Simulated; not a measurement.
**CrClO, single run**

Launch command:

```bash
dft run input.yaml --threads 1 --pin off --max-ram 2560MiB --backend cpu --events-out ev --progress --plain --runs-dir out
```

The input file (plane waves):

```yaml
crystal:
  lattice:
    - [3.718216, -0.083212, 0.009489]
    - [-0.06962, 2.956593, 0.037232]
    - [0.020536, 0.096306, 7.905232]
  atoms:
    - { symbol: Cr, position: [0.283155, 0.271419, 0.103923], spin: -2.3 }
    - { symbol: Cr, position: [0.767452, 0.716964, 0.904825], spin: 2.8 }
    - { symbol: O, position: [0.22185, 0.822354, 0.981804] }
    - { symbol: O, position: [0.7367, 0.25409, 0.058734] }
    - { symbol: Cl, position: [0.256145, 0.755347, 0.337445] }
    - { symbol: Cl, position: [0.767766, 0.304939, 0.680901] }
  symmetry: { detect: false }
kpoints:
  mp_grid: { grid: [5, 6, 3], shift: [0.5, 0.5, 0.0] }
magnetization:
  spin_polarized: true
scf:
  occupations: { method: fermi_dirac }
  mixing: { algorithm: msr1, beta: 0.5 }
hamiltonian:
  pseudopotentials: { kind: paw }
  xc: pbe
  hubbard: { projectors: atomic, sites: [{ species: Cr, l: d, u_eff: 4.57 }] }
total_charge: -2
basis:
  ecutwfc: "700 eV"
output:
  forces: true
  stress: true
  eigenvalues: true
```

Origin of the cell: a cell with some sites substituted, so it need not be a known compound.

The smearing width isn't typed, so it takes its default of 0.1 eV.

Output (shortened):

```
Pseudopotentials: kind: paw
Pseudopotential: Cr, paw, valence charge 14, recommended cutoff 420 eV (normal), Cr.paw
Pseudopotential: O, paw, valence charge 6, recommended cutoff 420 eV (normal), O.paw
Pseudopotential: Cl, paw, valence charge 7, recommended cutoff 420 eV (normal), Cl.paw
Functional definition: PBE
  exchange = pbe_x(kappa = kappa, mu = beta*pi^2/3)
  correlation = pbe_c(beta = beta)
Crystal: 6 atoms, lattice volume = 86.844 Å³
Basis set: ecut = 700 eV, 3645 PW (Γ), exchange–correlation on 72×54×144 points (8 copies of the dense FFT grid, shifted against one another)
Bands: 37, of which v1, the nominal top of the filled ones, is band 28 counted from 1 (27 counted from 0)
Symmetry: 1 space group operations
k-points: 45 of 90 (time reversal used)
[… 7 lines left out …]
Initial density: superposition of atomic densities (chi_scale 0.1, normalization cell, long waves kept (reshape's long-wave potential 0.87 eV rms))
Starting moments: Σ|m| = 5.1 μB on 2 of 6 sites
Functional: x = pbe(κ = 0.804, μ = 0.219515), c = pbe(β = 0.066725)
SCF iter   1: F=—  HF=-10024.303355 eV  Δρ=8.65e-2  dr2=3.11e1  dr2_m=5.20e-1  M=1.185 μB ∫|m|=6.140 μB
SCF iter   2: F=—  HF=-10022.969038 eV  Δρ=7.59e-2  dr2=8.31e0  dr2_m=9.08e-1  M=0.310 μB ∫|m|=6.803 μB  defer=2
SCF iter   3: F=—  HF=-10022.961377 eV  Δρ=4.54e-2  dr2=4.23e0  dr2_m=5.98e-1  M=1.396 μB ∫|m|=7.297 μB  defer=40
SCF iter   4: F=—  HF=-10022.908171 eV  Δρ=1.28e-2  dr2=8.87e-1  dr2_m=5.62e-2  M=0.981 μB ∫|m|=7.339 μB  defer=19
SCF iter   5: F=—  HF=-10022.929044 eV  Δρ=1.14e-2  dr2=3.96e-1  dr2_m=3.77e-2  M=0.695 μB ∫|m|=7.396 μB  defer=32
SCF iter   6: F=—  HF=-10022.911089 eV  Δρ=9.24e-3  dr2=1.44e-1  dr2_m=2.07e-2  M=0.640 μB ∫|m|=7.431 μB  defer=71
SCF iter   7: F=—  HF=-10022.928861 eV  Δρ=4.90e-3  dr2=2.10e-2  dr2_m=6.30e-3  M=0.703 μB ∫|m|=7.464 μB  defer=73
SCF iter   8: F=—  HF=-10022.942498 eV  Δρ=2.66e-3  dr2=9.33e-3  dr2_m=1.15e-3  M=0.656 μB ∫|m|=7.478 μB  defer=73
SCF iter   9: F=—  HF=-10022.947939 eV  Δρ=2.19e-3  dr2=3.14e-3  dr2_m=3.06e-3  M=0.601 μB ∫|m|=7.484 μB  defer=73
SCF iter  10: F=—  HF=-10022.952593 eV  Δρ=2.38e-3  dr2=3.63e-3  dr2_m=2.42e-3  M=0.573 μB ∫|m|=7.489 μB  defer=73
[… 4 lines left out …]
SCF iter  15: F=—  HF=-10022.958501 eV  Δρ=6.80e-4  dr2=2.49e-4  dr2_m=2.87e-4  M=0.522 μB ∫|m|=7.495 μB  defer=73
SCF iter  16: F=—  HF=-10022.959506 eV  Δρ=2.98e-4  dr2=1.98e-4  dr2_m=5.06e-5  M=0.493 μB ∫|m|=7.495 μB  defer=73
SCF iter  17: F=—  HF=-10022.959659 eV  Δρ=1.10e-4  dr2=1.02e-4  dr2_m=2.29e-6  M=0.479 μB ∫|m|=7.495 μB  defer=73
SCF iter  18: F=—  HF=-10022.959646 eV  Δρ=1.21e-4  dr2=4.86e-5  dr2_m=1.15e-6  M=0.479 μB ∫|m|=7.495 μB  defer=72
SCF iter  19: F=—  HF=-10022.959636 eV  Δρ=6.95e-5  dr2=2.09e-5  dr2_m=1.10e-6  M=0.478 μB ∫|m|=7.495 μB  defer=72
SCF iter  20: F=—  HF=-10022.959635 eV  Δρ=4.62e-5  dr2=7.32e-6  dr2_m=5.11e-7  M=0.479 μB ∫|m|=7.495 μB  defer=72
SCF iter  21: F=—  HF=-10022.959634 eV  Δρ=1.39e-5  dr2=6.87e-7  dr2_m=1.96e-8  M=0.480 μB ∫|m|=7.495 μB  defer=72
SCF iter  22: F=—  HF=-10022.959634 eV  Δρ=8.65e-6  dr2=2.61e-7  dr2_m=8.79e-9  M=0.480 μB ∫|m|=7.495 μB  defer=72
SCF iter  23: F=—  HF=-10022.959634 eV  Δρ=1.13e-5  dr2=2.74e-7  dr2_m=3.88e-8  M=0.480 μB ∫|m|=7.495 μB  defer=72
SCF iter  24: F=-10022.959634 eV  HF=-10022.959634 eV  Δρ=5.50e-6  dr2=8.16e-8  dr2_m=7.59e-9  M=0.480 μB ∫|m|=7.495 μB
an SCF along what the orbitals of the run's state read of its open shells (or to have them read: on a GPU, or by another smearing), with the run's symmetry operations kept, reached no lower state that the run goes on to. […]
SCF converged after 24 iterations
Magnetization: 0.4797 μB (28.2398 up, 27.7602 down)
Absolute magnetization: 7.5031 μB (∫|ρ↑−ρ↓|, with the PAW one-centre terms)
Spin contamination: 3.5984 ħ² per cell (⟨S²⟩ above its minimum at these occupations)
Per-site moments (μB) at R_I (Å): [(-2.335000, 0.688499), (2.780763, 0.745909), (-0.003779, 0.688499), (0.018577, 0.711910), (-0.048855, 0.975558), (0.040136, 0.896724)]
Free energy (F): -10022.959634 eV
Harris-Foulkes:  -10022.959634 eV  (|F-HF|=6.29e-8)
Internal energy: -10022.893094 eV  (E = F + TS)
E sigma→0 (E₀):  -10022.926364 eV
Entropy (-TS):   -0.066541 eV (-11.090 meV/atom)
Fermi energy:    11.744166 eV
--- Per-component energies (eV) ---
  E_band       = -521.196890
  E_kinetic    = 1422.418914
  E_local      = -8789.717819  (includes V_loc(G=0)·N_el)
  E_nonlocal   = 343.709069
  E_hartree    = 3955.972689
  E_xc         = -664.522986
  E_vxc        = -819.549357  (∫ρ·V_xc dr)
  E_hubbard    = 6.040978  (on-site DFT+U / exact-exchange correction)
  E_vhub       = -14.229180  (the Hubbard potential's part of the band-sum identity)
  E_paw        = -4047.764464  (= ΣΔE_a)
  E_vpaw       = -575.782849  (= ΣTr[D̂ρ^β])
  E_aug_tail   = 0.000490  (compensation charges beyond the density's cutoff)
  E_ewald      = -2249.029965
  E_smearing   = -0.066541  (= −TS)
  E_deformation_potential = -29.830516  (in the stress; not in F)
  Σ components = -10022.959634   (vs F -10022.959634, Δ=0.00e0)
--- Forces (eV/Å), atoms counted from 1 ---
  atom   1  Cr    -4.252643     3.945892     4.869019
  atom   2  Cr    -2.631992     1.837304    -2.319652
  atom   3  O      2.591556    -3.411517    -4.981797
  atom   4  O      4.318134    -0.667908     3.086223
  atom   5  Cl     0.019822    -0.255866     2.485098
  atom   6  Cl    -0.044895    -1.447923    -3.138651
  max |Σ_I F_I| component: 2.40e-4 eV/Å
--- Stress (GPa, compression-positive) ---
       37.861145       1.644440       0.345620
        1.644443      61.297793       9.330664
        0.345605       9.330683      38.514541
  P = ⅓ Tr σ = 45.8912 GPa (458.912 kbar)
Occupation matrices written to <dir>
```

Caveats: charged cell with a uniform background, whose pressure depends on convention; one start, so the magnetic state may not be the lowest; the given cell is far from equilibrium, with atoms too close or a volume far off; the k mesh is coarse if the cell is a metal.

The run took 5.5 min on 1 thread of Arm Neoverse V2 (shared host), peak memory 1.5 GiB, from the program's own first density.
